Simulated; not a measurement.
Crystal: ZrO, rock salt type, 2 atoms in the cell.

Theory: development build, r²SCAN, all-electron LAPW, point nucleus.

k-mesh 13×13×13 Γ-centred; Fermi–Dirac smearing of 0.1 eV; no spin polarisation.

```tsv
V (Å³/atom)	a (Å)	E − E(min) (meV/atom)	P (GPa)
11.170	4.4708	40.85	17.58
11.535	4.5189	11.25	8.73
11.899	4.5659	0.00	1.39
12.263	4.6121	4.14	-4.86
12.627	4.6573	21.31	-10.08
```

Problem. Fit a third-order Birch–Murnaghan equation of state to the energies.

Solution. V₀ = 11.974 Å³/atom (a₀ = 4.576 Å), B₀ = 215 GPa, B₀′ = 4.63.

This cubic structure is a model: it isn't the usual form of the substance at ambient conditions, and such phases are metastable or hypothetical.
